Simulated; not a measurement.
# VF2, single run

input.yaml:

```yaml
crystal:
  lattice:
    - [9.41351087, 0.0, 0.0]
    - [0.0, 9.41351087, 0.0]
    - [0.0, 0.0, 6.18798716]
  atoms:
    - { symbol: V, position: [0.0, 0.0, 0.0], spin: 2.3 }
    - { symbol: V, position: [0.5, 0.5, 0.5], spin: 2.3 }
    - { symbol: F, position: [0.304, 0.304, 0.0] }
    - { symbol: F, position: [0.696, 0.696, 0.0] }
    - { symbol: F, position: [0.804, 0.196, 0.5] }
    - { symbol: F, position: [0.196, 0.804, 0.5] }
kpoints:
  mp_grid: { grid: [4, 4, 6], shift: [0, 0, 0] }
magnetization:
  spin_polarized: true
scf:
  occupations: { method: gaussian, width: 0.0808 }
  max_iter: 50
hamiltonian:
  pseudopotentials: { kind: paw }
  xc: pbesol
  hubbard:
    projectors: all-electron-ortho-atomic
    sites: [{ species: V, l: d, u_eff: 2.94 }]
basis:
  ecutwfc: 420
output:
  forces: true
  stress: true
  eigenvalues: true
```

Run with:

```bash
dft run input.yaml --threads 1 --pin off --max-ram 2560MiB --backend cpu --events-out ev --progress --plain --runs-dir out
```

Origin of the cell: a known structure type with other elements, at an estimated volume, so it need not be a known compound.

Output (shortened):

```
SCF iter   1: F=—  HF=-9047.061132 eV  Δρ=2.42e-1  dr2=1.54e3  dr2_m=8.75e0  M=0.574 μB ∫|m|=0.745 μB  defer=6
SCF iter   2: F=—  HF=-9020.897902 eV  Δρ=1.39e-1  dr2=3.00e2  dr2_m=4.25e0  M=0.679 μB ∫|m|=0.689 μB  defer=123
SCF iter   3: F=—  HF=-8976.067863 eV  Δρ=7.68e-2  dr2=1.35e2  dr2_m=3.33e-1  M=2.000 μB ∫|m|=2.004 μB  defer=207
SCF iter   4: F=—  HF=-8951.979482 eV  Δρ=4.26e-2  dr2=2.55e1  dr2_m=4.97e0  M=6.000 μB ∫|m|=6.004 μB  defer=199
[… 42 lines left out …]
SCF iter  47: F=—  HF=-8951.958599 eV  Δρ=1.16e-2  dr2=1.87e0  dr2_m=3.27e-1  M=9.784 μB ∫|m|=9.875 μB  defer=345  recentre
SCF iter  48: F=—  HF=-8951.956578 eV  Δρ=1.60e-2  dr2=3.27e0  dr2_m=6.11e-1  M=7.119 μB ∫|m|=7.314 μB
SCF iter  49: F=—  HF=-8951.944824 eV  Δρ=1.12e-2  dr2=1.60e0  dr2_m=2.95e-1  M=9.744 μB ∫|m|=9.823 μB
SCF iter  50: F=—  HF=-8951.916755 eV  Δρ=3.58e-3  dr2=1.86e-1  dr2_m=3.19e-2  M=9.026 μB ∫|m|=9.127 μB
Error: did not converge after 50 iterations: dr2 = 1.86e-1 (threshold 1.00e-7), under the density mixer `msr1`, which `scf.mixing.algorithm: auto` chose by the deck's other keys (type `scf.mixing.algorithm: msr1` to keep it); […]
Occupation matrices written to <dir>
```

Problem. What is wrong with this input?

Solution. It holds a lattice typed in bohr: `crystal.lattice` scaled. No converged result was reached.

Time: 3.4 min on 1 thread of Intel(R) Xeon(R) Platinum 8488C (Sapphire Rapids), on a shared host, peak memory 1.3 GiB, from the program's own first density.
